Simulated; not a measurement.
The cell is SnO (GeS-type puckered monolayer) (no longer in that coordination); cell and atoms were relaxed with r2SCAN. In-plane lattice: a = 3.787 Å, b = 3.759 Å, γ = 90.0°; thickness between the outer nuclei 2.34 Å. Sn is surrounded by 4 O at 2.22 Å; O is surrounded by 4 Sn at 2.22 Å.

```cif
data_structure
_symmetry_space_group_name_H-M 'P 1'
_symmetry_Int_Tables_number 1
_cell_length_a 3.7870
_cell_length_b 3.7588
_cell_length_c 27.7045
_cell_angle_alpha 90.000
_cell_angle_beta 90.000
_cell_angle_gamma 90.000
_cell_volume 394.37
loop_
_atom_site_label
_atom_site_type_symbol
_atom_site_fract_x
_atom_site_fract_y
_atom_site_fract_z
_atom_site_occupancy
Sn1 Sn 0.30000 0.00000 0.38518 1
O1 O 0.30000 0.50000 0.34264 1
Sn2 Sn 0.80000 0.50000 0.30063 1
O2 O 0.80000 0.00000 0.34317 1
```
Periodic in the plane only; c spans the vacuum.

The questions ask for values computed with an electronic-structure code on this geometry. Simulation only: non-magnetic, and no claim that this is the phase found in nature.

Given (8×8×1 mesh): LDA gives an indirect gap of 2.97 eV, from k = (1/6, 0.219, 0) to k = (3/8, 3/8, 0); the least direct gap is 3.13 eV at Γ.

Question: How does the gap change from LDA to PBE+SOC (8×8×1)?

Answer: With PBE+SOC the valence top lies at k = (1/6, 0.219, 0) and the conduction bottom at k = (0.380, 0.385, 0), 3.07 eV higher; the smallest vertical gap, at Γ, is 3.31 eV. The gap differs by +0.10 eV from LDA's.

Question: Estimate the gap with r2SCAN on 8×8×1.

Answer: r2SCAN gives an indirect gap of 3.44 eV, from k = (1/6, 0.219, 0) to k = (3/8, 3/8, 0); the least direct gap is 3.71 eV at k = (1/4, 3/8, 0). The gap differs by +0.47 eV from LDA's.

Question: What does HSE06+SOC give for the gap (4×4×1 mesh)?

Answer: HSE06+SOC gives an indirect gap of 3.98 eV, from k = (1/6, 0.219, 0) to k = (0.380, 0.385, 0); the least direct gap is 4.27 eV at k = (0.380, 0.385, 0). The gap differs by +1.01 eV from LDA's.

Question: Order these levels by the gap that they give, smallest first.
A. PBE0
B. LDA
C. r2SCAN0
D. r2SCAN
E. HSE06

Answer: B (2.97 eV), D (3.44 eV), E (3.99 eV), A (4.71 eV), C (4.96 eV).

Only the levels marked +SOC include spin-orbit coupling.

Where an edge lies off the special points, it is a point of the mesh or the k point where a search put PBE's edge or least direct gap, reused for the other functionals, whose own edges may lie a little apart.

Coordinates of k points refer to the reciprocal vectors of the primitive cell of the runs.

The meshes of the hybrids are coarse, so their gaps aren't converged to the digits shown.

PBE's own run along the path (3.08 eV) came before the search for the edges and missed one, so it isn't listed. Set aside, since their points miss a band edge that the other levels read or their mesh is too coarse: Hartree-Fock.

Run times: 10 timed runs behind this (inputs of 4 atoms) took 7.7 s to 2.7 min of wall time each (median 1.7 min), on 2 threads of AMD EPYC 7R13 (Zen 3), plus one NVIDIA H100 GPU for 7 of the runs. Of these: LDA single point, 7.7 s on 2 threads; PBE band structure, 9.6 s on 2 threads; r2SCAN relaxation, 86 s on one NVIDIA H100 GPU, with 2 threads; r2SCAN0 single point, 2 min on one NVIDIA H100 GPU, with 2 threads; HSE06 single point, 2.6 min on one NVIDIA H100 GPU, with 2 threads; PBE0 single point, 2.7 min on one NVIDIA H100 GPU, with 2 threads. This isn't a like-for-like benchmark. The hosts were shared, so the times are rough. The program was a development build.
